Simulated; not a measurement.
An input (plane waves, PAW) for BaO (rocksalt structure) that has something wrong with it:

```yaml
crystal:
  lattice:
    - [0.0, 2.7719946612, 2.7719946612]
    - [2.7719946612, 0.0, 2.7719946612]
    - [2.7719946612, 2.7719946612, 0.0]
  atoms:
    - { symbol: Ba, position: [0.5, 0.5, 0.5] }
    - { symbol: O, position: [0.0, 0.0, 0.0] }
basis:
  ecutwfc: 500
  ecutrho_ratio: 4
kpoints:
  mp_grid: { grid: [8, 8, 8] }
hamiltonian:
  xc: r2scan
scf:
  occupations: { method: gaussian, width: 0.05 }
  max_iter: 100
output:
  forces: true
  stress: true
ENCUT: 400
```

Launched as:
```sh
dft run input.yaml --threads 4 --pin off --max-ram 7168MiB --backend cpu --events-out ev --progress --plain --runs-dir out
```

Task: What is wrong with it?

Result: A keyword of another program. Against the sound input: ENCUT: 400 (the cap on iterations is only a precaution).

What the program printed:

```
Error: YAML parse error: error: line 22 column 1: unknown field `ENCUT`, expected one of crystal, accuracy, basis, kpoints, hamiltonian, magnetization, projection, total_charge, correlation, batch, efield, external_charges, scf, relax, neb, saddle, md, ramp, phonons, dielectric, real_time, elastic, magnetic_configurations, gw, evaluate, workflow, output, checkpoint, execution
  --> <input>:22:1
   |
```

The input was refused before any iteration. Cost: 0.02 s on 4 threads of Arm Neoverse V1, on a shared host, peak memory 0.022 GiB. The run before the change (r²SCAN, 500 eV, 8×8×8 mesh) gave:

| run | P (GPa) | gap on the mesh (eV) | cell moment (μB) | largest force component (eV/Å) |
| --- | --- | --- | --- | --- |
| sound | 0.0 | 2.38 | – | 0.000 |

The compound is reported in the structure type of the start.

Of that run: Kohn–Sham gaps of semilocal functionals lie under measured ones, often by a third or more.
